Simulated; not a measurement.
**One crystal, many levels of theory: Ga6AsP5 (zincblende [001] superlattice)**

What gap does each level of theory give for Ga6AsP5 (zincblende [001] superlattice), and in what time?

Program: an electronic-structure code. Level of theory: density functionals, hybrids and G0W0, plane waves, PAW. Results are calculated unless marked as measured.

## Step 1: The starting structure

The cell holds 12 atoms: 6 Ga, 1 As and 5 P. Cell: a = 3.874 Å, b = 3.874 Å, c = 16.404 Å, α = 90.0°, β = 90.0°, γ = 90.0°. It derives from GaAs. Regions: GaAs, 2 atoms (1 Ga and 1 As); GaP, 10 atoms (5 Ga and 5 P). The structure's axis is c.

The structure was relaxed with PBEsol. The runs that relaxed it are not among those shown.

The logs state that the PAW files were generated under PBE.

## Step 2: PBEsol on the 6×6×2 mesh

Levels along a band path and on the mesh show where this functional puts the band edges.

This step: DFT, PBEsol, plane waves, PAW; PAW set soft_1.

Input file input.yaml:

```yaml
crystal:
  lattice:
    - [3.8743988236, 0.0, 0.0]
    - [0.0, 3.8743988236, 0.0]
    - [0.0, 0.0, 16.4043047053]
  atoms:
    - { symbol: Ga, position: [0.0, 0.0, 0.0412541376] }
    - { symbol: As, position: [0.5, 0.0, 0.1296876506] }
    - { symbol: Ga, position: [0.5, 0.5, 0.2181211637] }
    - { symbol: P, position: [0.0, 0.5, 0.300410162] }
    - { symbol: Ga, position: [0.0, 0.0, 0.3828148675] }
    - { symbol: P, position: [0.5, 0.0, 0.4651022242] }
    - { symbol: Ga, position: [0.5, 0.5, 0.5473946758] }
    - { symbol: P, position: [0.0, 0.5, 0.6296876506] }
    - { symbol: Ga, position: [0.0, 0.0, 0.7119806254] }
    - { symbol: P, position: [0.5, 0.0, 0.794273077] }
    - { symbol: Ga, position: [0.5, 0.5, 0.8765604337] }
    - { symbol: P, position: [0.0, 0.5, 0.9589651392] }
kpoints:
  mp_grid: { grid: [6, 6, 2] }
  band_path:
    path:
      - [[0.0, 0.0, 0.0], [0.0, 0.5, 0.0], [0.5, 0.5, 0.0], [0.0, 0.0, 0.0], [0.0, 0.0, 0.5], [0.0, 0.5, 0.5], [0.5, 0.5, 0.5], [0.0, 0.0, 0.5]]
      - [[0.0, 0.5, 0.0], [0.0, 0.5, 0.5]]
      - [[0.5, 0.5, 0.0], [0.5, 0.5, 0.5]]
    npoints: 10
hamiltonian:
  xc: pbesol
  pseudopotentials: { kind: paw, paw: { folder: soft_1 }, xc_functional: pbe }
scf:
  occupations: { method: fermi_dirac, width: 0.02 }
  n_extra_bands: 8
output:
  eigenvalues: true
  write_density: true
  write_potential: true
  elf: true
  volumetric_format: npy
```

On the command line:

```
$ dft run input.yaml --threads 2 --pin off --max-ram 73728MiB --backend cuda --events-out ev --progress --plain --runs-dir out --devices 1 --max-vram 13GiB
```

Numbers of over 12 decimals in the logs are rounded to 6 here.

The log of the run:

```text
scf.n_extra_bands = 8 over 59 filled bands (N_el = 118.0): the run solves 67 bands
GPUs: using 1 of 1 available (devices: 1).
Engine: dft, x86_64-unknown-linux-gnu
Pseudopotentials: kind: paw
Pseudopotential: Ga, paw, valence charge 13, recommended cutoff 420 eV (normal), soft_1/Ga.paw
Pseudopotential: As, paw, valence charge 15, recommended cutoff 420 eV (normal), soft_1/As.paw
Pseudopotential: P, paw, valence charge 5, recommended cutoff 420 eV (normal), soft_1/P.paw
Functional definition: PBEsol
  exchange = pbesol_x
  correlation = pbesol_c
device memory: the entry about to start is reckoned to put 3.8 GiB on a device that reports 62.0 GiB free (of which the cap on the GPU budget leaves the run 13.0 GiB)
GPU FFT provider: cuFFT
GPU libraries: cuBLAS 13.8.2, cuFFT 12.4.0, cuSOLVER 12.3.4
Crystal: 12 atoms, lattice volume = 246.244 Å³
Basis set: ecut = 420 eV, 4847 PW (Γ)
Bands: 67, of which v1, the nominal top of the filled ones, is band 59 counted from 1 (58 counted from 0)
Symmetry: 8 space group operations
Space group: P-4m2 (ITA 115), of the structure as read, at distance tolerance 6.3e-5 Å
k-points: 20 of 72
Non-local potential: Ga, projectors of the file, l = 0: 2, l = 1: 2, l = 2: 3, l = 3: 1
Non-local potential: As, projectors of the file, l = 0: 2, l = 1: 2, l = 2: 3, l = 3: 1
Non-local potential: P, projectors of the file, l = 0: 2, l = 1: 2, l = 2: 1
PAW form: soft (Blöchl's): semilocal exchange-correlation on the pseudo side does not see the compensation charge
PAW frozen core: Ga, regenerated for the run's functional, and the local potential with it (the file was generated under x = pbe(κ = 0.804, μ = 0.219515), c = pbe(β = 0.066725))
PAW frozen core: As, regenerated for the run's functional, and the local potential with it (the file was generated under x = pbe(κ = 0.804, μ = 0.219515), c = pbe(β = 0.066725))
PAW frozen core: P, regenerated for the run's functional, and the local potential with it (the file was generated under x = pbe(κ = 0.804, μ = 0.219515), c = pbe(β = 0.066725))
PAW one-centre angular grid: Ga, 590 points (default); XC on 64 Gauss nodes
PAW one-centre angular grid: As, 590 points (default); XC on 64 Gauss nodes
PAW one-centre angular grid: P, 110 points (default); XC on 64 Gauss nodes
Initial density: superposition of atomic densities (chi_scale 0.1, normalization cell, long waves kept (reshape's long-wave potential 0.44 eV rms))
Initial wavefunctions: pseudopotential atomic-orbital guess
GPU buffer pool allocated for 87480 grid points (all kernels)
GPU transforms: local potential and band sums: pruned to the plane-wave sphere, on 25×25×120
Functional: x = pbesol(κ = 0.804, μ = 0.123457), c = pbesol(β = 0.046)
SCF iter   1: F=—  HF=-30978.210757 eV  |F-HF|=—  |Δ(HF+E_count)|=         —  Δρ=4.53e-2  dr2=5.04e0  ethr=3.10e-3  ⟨swp⟩=8.0  Hψ=5571  notcnv=0
preconditioner: auto → Resta (q_TF=auto, 2.413 Å⁻¹)  ε∞=4.5  [insulator: Δε(μ)=0.932 eV  Ē_g=13.213 eV  σ=0.020 eV  W_gap=1.00  n_scr=60 (ndim 8)  ℏωp=24.6 eV  f_vac=0.000  D(μ)=0.00/eV (n_scr^D=0)  ε∞_Penn≈4.5]
SCF iter   2: F=—  HF=-30977.331200 eV  |F-HF|=—  |Δ(HF+E_count)|=   8.80e-1  Δρ=2.57e-2  dr2=1.14e0  ethr=3.10e-3  ⟨swp⟩=2.9  Hψ=1834  notcnv=0  defer=50
SCF iter   3: F=—  HF=-30977.116376 eV  |F-HF|=—  |Δ(HF+E_count)|=   2.15e-1  Δρ=5.11e-3  dr2=1.23e-1  ethr=9.66e-4  ⟨swp⟩=3.0  Hψ=2753  notcnv=0  defer=52
SCF iter   4: F=—  HF=-30977.090398 eV  |F-HF|=—  |Δ(HF+E_count)|=   2.60e-2  Δρ=1.92e-3  dr2=1.41e-2  ethr=1.05e-4  ⟨swp⟩=3.8  Hψ=2800  notcnv=0  defer=54
SCF iter   5: F=—  HF=-30977.088035 eV  |F-HF|=—  |Δ(HF+E_count)|=   2.36e-3  Δρ=1.15e-3  dr2=2.81e-3  ethr=1.20e-5  ⟨swp⟩=2.0  Hψ=2562  notcnv=0  defer=54
SCF iter   6: F=—  HF=-30977.089552 eV  |F-HF|=—  |Δ(HF+E_count)|=   1.52e-3  Δρ=3.05e-4  dr2=4.36e-4  ethr=2.38e-6  ⟨swp⟩=2.0  Hψ=2572  notcnv=0  defer=54
SCF iter   7: F=—  HF=-30977.089653 eV  |F-HF|=—  |Δ(HF+E_count)|=   1.01e-4  Δρ=6.58e-5  dr2=8.47e-6  ethr=3.69e-7  ⟨swp⟩=2.0  Hψ=2481  notcnv=0  defer=54
SCF iter   8: F=—  HF=-30977.089913 eV  |F-HF|=—  |Δ(HF+E_count)|=   2.61e-4  Δρ=2.99e-5  dr2=1.49e-6  ethr=7.17e-9  ⟨swp⟩=2.4  Hψ=2506  notcnv=0  defer=54
SCF iter   9: F=—  HF=-30977.089917 eV  |F-HF|=—  |Δ(HF+E_count)|=   3.51e-6  Δρ=1.06e-5  dr2=2.35e-7  ethr=1.26e-9  ⟨swp⟩=2.0  Hψ=2466  notcnv=0  defer=54
SCF iter  10: F=-30977.089917 eV  HF=-30977.089917 eV  |F-HF|=3.16e-8  |Δ(HF+E_count)|=   2.72e-7  Δρ=3.23e-6  dr2=2.75e-8  ethr=8.47e-11  ⟨swp⟩=12.1  Hψ=5195  notcnv=0
SCF 1 converged in 10 iterations: F = -30977.089917 eV  dr2 = 2.75e-8
[...]
device memory: the entry about to start is reckoned to put 3.3 GiB on a device that reports 71.2 GiB free (of which the cap on the GPU budget leaves the run 13.0 GiB)
NSCF: frozen V_eff on 93 k-points
SCF converged after 10 iterations
Free energy (F): -30977.089917 eV
Harris-Foulkes:  -30977.089917 eV  (|F-HF|=3.16e-8)
Internal energy: -30977.089917 eV  (E = F + TS)
E sigma→0 (E₀):  -30977.089917 eV
Fermi energy:    7.903444 eV
--- Per-component energies (eV) ---
  E_band       = -622.032158
  E_kinetic    = 1113.931314
  E_local      = -13019.348536  (includes V_loc(G=0)·N_el)
  E_nonlocal   = -779.988493
  E_hartree    = 7689.186374
  E_xc         = -808.709175
  E_vxc        = -716.693110  (∫ρ·V_xc dr)
  E_paw        = -16401.830954  (= ΣΔE_a)
  E_vpaw       = -2598.306297  (= ΣTr[D̂ρ^β])
  E_aug_tail   = -0.001381  (compensation charges beyond the density's cutoff)
  E_ewald      = -8776.703853
  E_core_change = 6.374786  (= ΣΔE_core)
  E_smearing   = -0.000000  (= −TS)
  E_closure    = 0.000000  (closes the sum)
  Σ components = -30977.089917   (vs F -30977.089917, Δ=0.00e0)
--- Band table (eV; the first three rows and the last of 20) ---
  k-point 0: bands = [... 55 lower, 6.2686, 7.1988, 7.2273, 7.2273, 8.6222, 8.7158, 8.7166, 8.8086, ... 4 higher]
  k-point 1: bands = [... 55 lower, 6.7716, 6.7716, 6.9868, 6.9868, 8.5864, 8.5889, 9.1168, 9.1317, ... 4 higher]
  k-point 2: bands = [... 55 lower, 6.3263, 6.3915, 6.5099, 7.1228, 8.9321, 9.3463, 9.4650, 9.7040, ... 4 higher]
  k-point 19: bands = [... 55 lower, 4.2485, 4.2485, 4.2516, 4.3552, 9.0685, 9.2171, 9.2371, 9.3736, ... 4 higher]
```

Run time: 16 s. Hardware: 1 × NVIDIA H100 80GB HBM3 (shared by 6 runs) with 2 threads of AMD EPYC 7R13 (Zen 3), shared host; peak memory 1.1 GiB.

Reading the cycles: dr2 is the Hartree energy of the density residual (eV), the measure of convergence; HF is the Harris–Foulkes estimate of the energy, which meets the free energy F at convergence.

This step gave:

```yaml
filled_bands: 59
gap: 1.358 eV
valence_top_at: Γ
conduction_bottom_at: M
least_direct_gap: 1.395 eV
```

Over mesh and path the gap is 1.358 eV, from k = Γ to k = (0.500, 0.500, 0.000). The least direct gap found is 1.395 eV, at k = Γ.

## Step 3: PBEsol+SOC on the 6×6×2 mesh

This run has two-component orbitals with spin-orbit coupling.

This step: DFT, PBEsol with spin-orbit coupling, plane waves, PAW; PAW set soft_1.

input.yaml: that of step 2 with these lines changed.

```diff
@@ -22,17 +22,19 @@
     path:
-      - [[0.0, 0.0, 0.0], [0.0, 0.5, 0.0], [0.5, 0.5, 0.0], [0.0, 0.0, 0.0], [0.0, 0.0, 0.5], [0.0, 0.5, 0.5], [0.5, 0.5, 0.5], [0.0, 0.0, 0.5]]
-      - [[0.0, 0.5, 0.0], [0.0, 0.5, 0.5]]
-      - [[0.5, 0.5, 0.0], [0.5, 0.5, 0.5]]
-    npoints: 10
+      - [0.0, 0.0, 0.0]
+      - [0.0, 0.5, 0.0]
+      - [0.5, 0.5, 0.0]
+      - [0.0, 0.0, 0.5]
+      - [0.0, 0.5, 0.5]
+      - [0.5, 0.5, 0.5]
+    npoints: 1
 hamiltonian:
   xc: pbesol
-  pseudopotentials: { kind: paw, paw: { folder: soft_1 }, xc_functional: pbe }
+  pseudopotentials: { kind: paw_fr, paw: { folder: soft_1 }, xc_functional: pbe }
 scf:
-  occupations: { method: fermi_dirac, width: 0.02 }
-  n_extra_bands: 8
+  occupations: { method: fixed }
+  n_extra_bands: 16
+magnetization:
+  noncollinear: true
+  spin_orbit: true
 output:
   eigenvalues: true
-  write_density: true
-  write_potential: true
-  elf: true
-  volumetric_format: npy
```

The log of the run:

```text
[...]
GPUs: using 1 of 1 available (devices: 1).
[...]
non-collinear run that drives no moment, with spin-orbit: no starting moment large enough to seed its density (crystal.atoms[].spin), no starting occupations that ask for one, no magnetisation constraint and no magnetic field, so the semilocal B_xc is pinned to zero
[...]
GPU FFT provider: cuFFT
GPU libraries: cuBLAS 13.8.2, cuFFT 12.4.0, cuSOLVER 12.3.4
Crystal: 12 atoms, lattice volume = 246.244 Å³
Basis set: ecut = 420 eV, 4847 PW (Γ)
Bands: 134, of which v1, the nominal top of the filled ones, is band 118 counted from 1 (117 counted from 0)
Symmetry: 8 space group operations + 8 with time reversal
[...]
k-points: 20 of 72
Projection manifold: j_resolved (fully-relativistic pseudo-atomic orbitals)
[...]
GPU buffer pool allocated for 87480 grid points (all kernels)
[...]
site 7: m = (+0.0000, +0.0000, +0.0000) μB, |m| = 0.0000 μB  (R = 0.97 Å)
  site 8: m = (+0.0000, +0.0000, +0.0000) μB, |m| = 0.0000 μB  (R = 0.97 Å)
  site 9: m = (+0.0000, +0.0000, +0.0000) μB, |m| = 0.0000 μB  (R = 0.97 Å)
  site 10: m = (+0.0000, +0.0000, +0.0000) μB, |m| = 0.0000 μB  (R = 0.97 Å)
  site 11: m = (+0.0000, +0.0000, +0.0000) μB, |m| = 0.0000 μB  (R = 0.97 Å)
Free energy (F): -30977.682896 eV
[...]
Internal energy: -30977.682896 eV  (E = F + TS)
E sigma→0 (E₀):  -30977.682896 eV
Fermi energy:    7.277919 eV
[...]
--- Band table (eV; the first three rows and the last of 20) ---
  k-point 0: bands = [... 114 lower, 7.2521, 7.2521, 7.2779, 7.2779, 8.6218, 8.6218, 8.7156, 8.7156, ... 12 higher]
  k-point 1: bands = [... 114 lower, 6.9390, 6.9390, 7.0392, 7.0392, 8.5861, 8.5861, 8.5887, 8.5887, ... 12 higher]
  k-point 2: bands = [... 114 lower, 6.5004, 6.5165, 7.1234, 7.1282, 8.9310, 8.9325, 9.3450, 9.3463, ... 12 higher]
  k-point 19: bands = [... 114 lower, 4.2712, 4.2712, 4.3617, 4.3617, 9.0672, 9.0672, 9.2175, 9.2175, ... 12 higher]
[key lines of the parts left out:]
SCF converged after 10 iterations
Magnetization: |M| = 0.0000 μB,  M = (+0.0000, +0.0000, +0.0000) μB
```

The job ended after 10 s (1 × NVIDIA H100 80GB HBM3 (shared by 6 runs) with 2 threads; peak memory 1.2 GiB; 11 s of CPU time).

Numbers from this step:

```yaml
gap: 1.307 eV
valence_top_at: Γ
conduction_bottom_at: M
least_direct_gap: 1.344 eV
```

Over mesh and listed points the gap is 1.307 eV, from k = Γ to k = (0.500, 0.500, 0.000). The least direct gap found is 1.344 eV, at k = Γ. PBEsol+SOC against PBEsol: 1.307 − 1.358 = −0.051 eV, with the same mesh, set of files (read in its fully relativistic form for the spin-orbit run) and cutoff, and both edges at the same k points. The spin-orbit run sees mesh and listed points alone, so its gap is an upper bound: the coupling can move an edge off these points, the more so as this crystal has no centre of inversion, and the change over the zone, its sign included where it is small, is not known.

## Step 4: HSE06 on the 4×4×2 mesh

HSE06 mixes in a quarter of exact exchange at short range.

This step: DFT, HSE06, plane waves, PAW; PAW set soft_1.

input.yaml: that of step 3 with these lines changed.

```diff
@@ -19,3 +19,3 @@
 kpoints:
-  mp_grid: { grid: [6, 6, 2] }
+  mp_grid: { grid: [4, 4, 2] }
   band_path:
@@ -30,10 +30,7 @@
 hamiltonian:
-  xc: pbesol
-  pseudopotentials: { kind: paw_fr, paw: { folder: soft_1 }, xc_functional: pbe }
+  xc: hse06
+  pseudopotentials: { kind: paw, paw: { folder: soft_1 } }
 scf:
   occupations: { method: fixed }
-  n_extra_bands: 16
-magnetization:
-  noncollinear: true
-  spin_orbit: true
+  n_extra_bands: 8
 output:
```

The log of the run:

```text
[...]
GPUs: using 1 of 1 available (devices: 1).
[...]
davidson cushion auto → on  (no smearing: the cushion is to keep the highest requested band from converging to the state above it; pin scf.eigensolver.cushion to override)
[...]
GPU FFT provider: cuFFT
GPU libraries: cuBLAS 13.8.2, cuFFT 12.4.0, cuSOLVER 12.3.4
Crystal: 12 atoms, lattice volume = 246.244 Å³
Basis set: ecut = 420 eV, 4847 PW (Γ)
[...]
E sigma→0 (E₀):  -31344.378800 eV
Fermi energy:    6.896906 eV
[...]
--- Band table (eV; the first three rows and the last of 12) ---
  k-point 0: bands = [... 55 lower, 5.8867, 6.8823, 6.8969, 6.8969, 9.0703, 9.2122, 9.2525, 9.4348, ... 4 higher]
  k-point 1: bands = [... 55 lower, 6.4077, 6.4077, 6.6602, 6.6602, 9.0447, 9.0636, 9.6359, 9.6572, ... 4 higher]
  k-point 2: bands = [... 55 lower, 5.9745, 6.0215, 6.0693, 6.6363, 9.6790, 9.8176, 9.8683, 10.1367, ... 4 higher]
  k-point 11: bands = [... 55 lower, 3.7024, 3.7089, 3.7089, 3.8530, 9.5198, 9.6699, 9.6882, 9.8266, ... 4 higher]
[key lines of the parts left out:]
Free energy (F): -31344.378800 eV
```

It took 50 s on 1 × NVIDIA H100 80GB HBM3 (shared by 6 runs) with 2 threads; peak memory 1.9 GiB.

Numbers from this step:

* gap: 2.120 eV
* valence top at: Γ
* conduction bottom at: M
* least direct gap: 2.173 eV
* exact-exchange fraction: 0.25

Over mesh and listed points the gap is 2.120 eV, from k = Γ to k = (0.500, 0.500, 0.000). The least direct gap found is 2.173 eV, at k = Γ. HSE06 against PBEsol: 2.120 − 1.358 = +0.762 eV. The runs also differ in mesh (6×6×2 and 4×4×2), so how much of this comes from the functional alone is not known. The program's warnings for this run: metallic iterate.

(Continued in part 2 of 2.)

[Paths, hosts, dates, memory and timing lines, banners, echoed tables and standing remarks are left out of the program output.]

[Logs are printed without paths, hosts, clocks, repeated set-up lines and the standing remarks that a program may print on its own settings, such as how far it seeks lower states.]

[Runs of the session that timed out or met a known fault of the program may be left out.]

[Cells called generated may have been cut or substituted from an entry of the Crystallography Open Database or the Materials Project.]

[Hosts, paths, dates, database ids (printed as entryN), source tags and the programs' standing remarks are cut or masked in the printed files.]

[Where an RPA ε∞ is given, it is that of the G0W0 mesh and is not shown converged in it. Names of k-points follow the symmetry that the program found, which can be lower than the space group named. Band edges on a path are those of the sampled points; other points can move an edge, and change direct to indirect where valleys lie close.]

[Hybrid gaps are those of their k-mesh and are not shown converged in it.]
